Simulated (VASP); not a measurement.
Runs of VASP 6.6.1 on AlBiH2. The cell holds a slab with vacuum, 8 atoms: a = 4.571 Å, b = 4.571 Å, c = 25.892 Å, α = 90.00°, β = 90.00°, γ = 120.00°. The cell was built by a generator and needn't be a form met in nature.

```tsv
cell	gap on the mesh (eV)	largest force (eV/Å)
upper layer slid by (1/9, 2/9) of the cell	0.32	0.02
upper layer slid by (0/9, 0/9) of the cell	(a)	0.02
upper layer slid by (4/9, 8/9) of the cell	0.39	0.03
upper layer slid by (2/9, 6/9) of the cell	0.39	0.03
```

Alike in all rows: task single point; level PBE+D3(BJ); potentials or basis VASP PAW PBE potentials, release 64 (Al, Bi_d, H); no spin polarisation; k mesh 6 × 6 × 1; cutoff (eV) 520; smearing gaussian 0.05 eV.

Fill in the values left out.

(a) 0.28.

Caveats: spin-orbit coupling is left out, which as a rule narrows the gap of such compounds by several tenths of an eV.

A k mesh can miss the band edges, and the runs leave out spin-orbit coupling on Bi.

Not every run made on this cell is shown here.

Cost: 4 timed runs behind this (PBE+D3(BJ) single point; inputs of 8 atoms) needed 2.3 to 5.8 min of wall time each, on one MPI rank of AMD EPYC 9R45 (Zen 5). Launch command: `mpirun -np 1 vasp_std > vasp.out`. The hosts were shared with other jobs.
